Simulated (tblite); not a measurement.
# How the settings of tblite move a run on MgS

Simulated with tblite 0.8.0. This is a test of settings. The cell was built from a prototype and was relaxed with r2SCAN in plane waves (unnamed code). Not every such cell is a known phase. All runs are without spin polarisation.

The symmetry is F-43m (No. 216, cubic); conventional cell a = 5.662 Å, 22.69 Å³ an atom. Mg is surrounded by 4 S at 2.45 Å; S is surrounded by 4 Mg at 2.45 Å.

The base run uses GFN1-xTB on a cluster of 64 atoms.

```python
import json
from ase import Atoms
from ase.build import make_supercell
from ase.units import Bohr, GPa, Hartree
from tblite.interface import Calculator

atoms = Atoms(['Mg', 'S'],
              cell=[[0.0, 2.83087684, 2.83087684], [2.83087684, 0.0, 2.83087684], [2.83087684, 2.83087684, 0.0]],
              scaled_positions=[[0.0, 0.0, 0.0], [0.25, 0.25, 0.25]],
              pbc=True)
cluster = make_supercell(atoms, [[-2, 2, 2], [-2, -2, 2], [2, -2, 2]])
calc = Calculator('GFN1-xTB', cluster.numbers, cluster.positions / Bohr, lattice=cluster.cell[:] / Bohr, periodic=cluster.pbc)
calc.set('temperature', 0.02 / Hartree)
calc.set('max-iter', 150)
res = calc.singlepoint()
levels = res.get('orbital-energies') * Hartree
nv = round(res.get('orbital-occupations').sum() / 2)
cells = len(cluster) // len(atoms)
out = {'energy_per_cell': res.get('energy') * Hartree / cells, 'homo': levels[nv - 1], 'lumo': levels[nv],
       'stress': (-res.get('virial') * Hartree / cluster.get_volume() / GPa).tolist(), 'charges': res.get('charges')[:len(atoms)].tolist(), 'electrons': 2 * nv / cells}
json.dump(out, open('results.json', 'w'))
for key, value in out.items():
    print(key, value)
```

Command: `python run.py`. It took 2.8 s on 1 thread of Arm Neoverse V2, on a shared host, peak memory 0.12 GiB.

It converged with a gap of 0.26 eV and a pressure of -2.32 GPa (positive in compression). xTB was fitted to molecules, so gaps, charges and pressures of solids can be far off.

Each further run moved one setting: accuracy (scale of the thresholds); mixer-damping (damping of the charge mixer); temperature (electronic temperature in eV); cluster (size of the cluster in conventional cells). Changes are from the base run, which isn't itself converged in every setting; energies of another Hamiltonian, functional, basis or charge aren't compared, and those at a high electronic temperature are mostly its entropy term.

| setting | how it ended | gap change (eV) | energy change (meV/atom) | pressure change (GPa) | time (s) |
| --- | --- | --- | --- | --- | --- |
| accuracy = 0.01 | converged | 0.00 | 0.0 | 0.00 | 2.8 |
| mixer-damping = 0.1 | converged | 0.00 | 0.0 | 0.00 | 2.8 |
| temperature = 0.1 | converged | 0.06 | -2.7 | 0.10 | 2.7 |
| mixer-damping = 1.0 (poor on purpose) | converged | 0.00 | 0.0 | 0.00 | 2.7 |
| cluster = 1x1x1 (poor on purpose) | converged | -0.22 | 783.6 | 7.65 | 0.78 |

accuracy = 0.01 changes nothing that matters here. mixer-damping = 0.1 changes nothing that matters here. mixer-damping = 1.0 changes nothing that matters here.
